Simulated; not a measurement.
Computed with an electronic-structure code, DFT PBE, scalar-relativistic, plane waves, PAW. Several structures of Hf2PbO3 were relaxed, and the powder pattern of one of them was computed from 10° to 70° in 2θ (λ = 1.5406 Å; lines under 1 % are left out).

Cu Kα1 powder pattern (kinematic, no thermal factors).
| 2θ (°) | relative intensity |
| --- | --- |
| 17.30 | 2 |
| 19.54 | 60 |
| 21.98 | 21 |
| 29.89 | 100 |
| 32.62 | 84 |
| 34.74 | 28 |
| 37.15 | 9 |
| 38.31 | 6 |
| 39.68 | 2 |
| 44.82 | 43 |
| 48.39 | 8 |
| 48.60 | 4 |
| 51.17 | 10 |
| 51.26 | 20 |
| 52.27 | 4 |
| 53.64 | 3 |
| 56.52 | 35 |
| 58.20 | 17 |
| 59.58 | 12 |
| 61.21 | 2 |
| 62.09 | 14 |
| 64.20 | 15 |
| 68.33 | 13 |
| 69.76 | 1 |

Question: Which structure gives it?
A.

```
Hf Pb O
1.0
     3.55972    0.00000    0.00000
    -1.77986    3.08281    0.00000
     0.00000    0.00000    8.24246
Hf Pb O
2 1 3
Direct
  0.33333 0.66667 0.33389
  0.66667 0.33333 0.66611
  0.00000 0.00000 0.00000
  0.33333 0.66667 0.67653
  0.66667 0.33333 0.32347
  0.00000 0.00000 0.50000
```

B.

```
Hf Pb O
1.0
     5.58466    0.00000    0.00000
    -2.79233    4.83646    0.00000
     0.00000    0.00000    3.08144
Hf Pb O
2 1 3
Direct
  0.33333 0.66667 0.00000
  0.66667 0.33333 0.00000
  0.00000 0.00000 0.00000
  0.50000 0.00000 0.50000
  0.50000 0.50000 0.50000
  0.00000 0.50000 0.50000
```

C.

```
Hf Pb O
1.0
     2.74314    1.58375    5.12195
    -2.74314    1.58375    5.12195
     0.00000   -3.16751    5.12195
Hf Pb O
2 1 3
Direct
  0.76075 0.76075 0.76075
  0.23925 0.23925 0.23925
  0.00000 0.00000 0.00000
  0.00000 0.50000 0.00000
  0.50000 0.00000 0.00000
  0.00000 0.00000 0.50000
```

Answer: C. Its strongest line, at 2θ = 29.89°, has d = λ/(2 sin θ) = 2.987 Å and is the (1 0 4) reflection of the conventional R-3m cell with a = 5.486 Å, c = 15.366 Å. The others have their strongest lines at 30.9° (A); 32.0° (B).

The cells needn't be stable.
